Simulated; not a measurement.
The calculation used an electronic-structure code, DFT PBE, scalar-relativistic, plane waves, PAW. Settings: cutoff 420 eV, Γ-centred meshes spaced at most about 0.3 Å⁻¹, and about 0.25 Å⁻¹ or finer for metals (2π included), Gaussian smearing. No spin polarisation in the final relaxations.

All energies are static (0 K, no zero-point motion). All come from trial cells, and lower structures may exist.

Question: These unrelaxed guesses for SrInH₃ are each relaxed within their symmetry. Order them by the energy at which they end, lowest first.
1.

Space group Cmmm (No. 65). a = 5.896 Å, b = 5.976 Å, c = 3.955 Å, α = 90.00°, β = 90.00°, γ = 90.00°
```tsv
atom	site	symmetry	x	y	z
Sr	2d	mmm	0.0000	0.0000	0.5000
In	2b	mmm	0.5000	0.0000	0.0000
H	4e	..2/m	0.2500	0.7500	0.0000
H	2c	mmm	0.5000	0.0000	0.5000
```

2.

Space group Pm-3m (No. 221). a = 4.376 Å, b = 4.376 Å, c = 4.376 Å, α = 90.00°, β = 90.00°, γ = 90.00°
```tsv
atom	site	symmetry	x	y	z
Sr	1b	m-3m	0.5000	0.5000	0.5000
In	1a	m-3m	0.0000	0.0000	0.0000
H	3c	4/mm.m	0.5000	0.5000	0.0000
```

3.

Space group P4mm (No. 99). a = 4.262 Å, b = 4.262 Å, c = 4.362 Å, α = 90.00°, β = 90.00°, γ = 90.00°
```json
{"atom": "Sr", "site": "1b", "symmetry": "4mm", "x": "0.5000", "y": "0.5000", "z": "0.5590"}
{"atom": "In", "site": "1a", "symmetry": "4mm", "x": "0.0000", "y": "0.0000", "z": "0.0046"}
{"atom": "H", "site": "1a", "symmetry": "4mm", "x": "0.0000", "y": "0.0000", "z": "0.4790"}
{"atom": "H", "site": "2c", "symmetry": "2mm.", "x": "0.5000", "y": "0.0000", "z": "0.9507"}
```

4.

Space group Pm-3m (No. 221). a = 4.295 Å, b = 4.295 Å, c = 4.295 Å, α = 90.00°, β = 90.00°, γ = 90.00°
```json
{"atom": "Sr", "site": "1a", "symmetry": "m-3m", "x": "0.0000", "y": "0.0000", "z": "0.0000"}
{"atom": "In", "site": "1b", "symmetry": "m-3m", "x": "0.5000", "y": "0.5000", "z": "0.5000"}
{"atom": "H", "site": "3c", "symmetry": "4/mm.m", "x": "0.5000", "y": "0.5000", "z": "0.0000"}
```

Answer: 3 (ends in P4mm, 0 meV/atom), 1 (ends in Cmmm, 29 meV/atom), 2 (ends in Pm-3m, cubic perovskite type, 40 meV/atom), 4 (ends in Pm-3m, cubic perovskite type, 64 meV/atom).

The k mesh leaves some 4 meV/atom of noise in the energy of each metallic cell. With hydrogen, zero-point motion can shift such differences by 10 meV/atom or more. Cells relaxed within their symmetry can be saddle points. Some candidate types were left out of the draw beforehand, so a known form may be missing.

Cost: 4 of the runs behind this (PBE cell relaxation; inputs of 5 atoms) took 10 s to 2.5 min of wall time each, on one thread of Arm Neoverse V2. Launch command: `dft run input.yaml --threads 1 --pin off --max-ram 2560MiB --backend cpu --events-out ev --progress --plain --runs-dir out`. The hosts were shared, so the times are rough. The program was a development build.
